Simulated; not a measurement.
## C, fcc: geometry optimisation

Method: DFT, BLYP, plane waves (420 eV) with PAW, scalar-relativistic. The PAW files were generated under PBE, with cores re-solved for the functional.

k-point mesh 18×18×18, Fermi-Dirac smearing 0.1 eV, no spin polarisation. Cell and atoms relax.

Starting structure:

```xyz
1
Lattice="0.0000 1.4900 1.4900 1.4900 0.0000 1.4900 1.4900 1.4900 0.0000" Properties=species:S:1:pos:R:3 pbc="T T T"
C     0.0000    0.0000    0.0000
```

Problem. What cell does the relaxation end in?

Solution. Fm-3m with a = 3.204 Å; 8.22 Å³ per atom against 6.62 at the start (24.3 %).

Problem. How much energy does the relaxation gain?

Solution. 161.2 meV per atom.

Path of the relaxation (the plane waves are chosen anew near the end, which can shift the energy a little):

```json
{"step": "0", "E − E(final) (meV/atom)": "161.24", "V (Å³/atom)": "6.616", "P (GPa)": "38.11", "max force (eV/Å)": "0.000"}
{"step": "1", "E − E(final) (meV/atom)": "54.84", "V (Å³/atom)": "7.262", "P (GPa)": "17.41", "max force (eV/Å)": "0.000"}
{"step": "2", "E − E(final) (meV/atom)": "18.70", "V (Å³/atom)": "7.910", "P (GPa)": "2.69", "max force (eV/Å)": "0.000"}
{"step": "3", "E − E(final) (meV/atom)": "18.04", "V (Å³/atom)": "8.041", "P (GPa)": "0.27", "max force (eV/Å)": "0.000"}
{"step": "4", "E − E(final) (meV/atom)": "18.08", "V (Å³/atom)": "8.056", "P (GPa)": "0.01", "max force (eV/Å)": "0.000"}
{"step": "5", "E − E(final) (meV/atom)": "1.30", "V (Å³/atom)": "8.056", "P (GPa)": "2.48", "max force (eV/Å)": "0.000"}
{"step": "6", "E − E(final) (meV/atom)": "0.86", "V (Å³/atom)": "8.202", "P (GPa)": "0.25", "max force (eV/Å)": "0.000"}
{"step": "7", "E − E(final) (meV/atom)": "0.94", "V (Å³/atom)": "8.219", "P (GPa)": "0.01", "max force (eV/Å)": "0.000"}
{"step": "8", "E − E(final) (meV/atom)": "-0.02", "V (Å³/atom)": "8.219", "P (GPa)": "0.05", "max force (eV/Å)": "0.000"}
{"step": "9", "E − E(final) (meV/atom)": "0.00", "V (Å³/atom)": "8.223", "P (GPa)": "0.00", "max force (eV/Å)": "0.000"}
{"step": "10", "E − E(final) (meV/atom)": "0.00", "V (Å³/atom)": "8.223", "P (GPa)": "0.00", "max force (eV/Å)": "0.000"}
```

Cost: the BLYP relaxation behind this needed 3.9 s on 2 threads of Arm Neoverse V2. The host was shared with other jobs. The program was a development build.
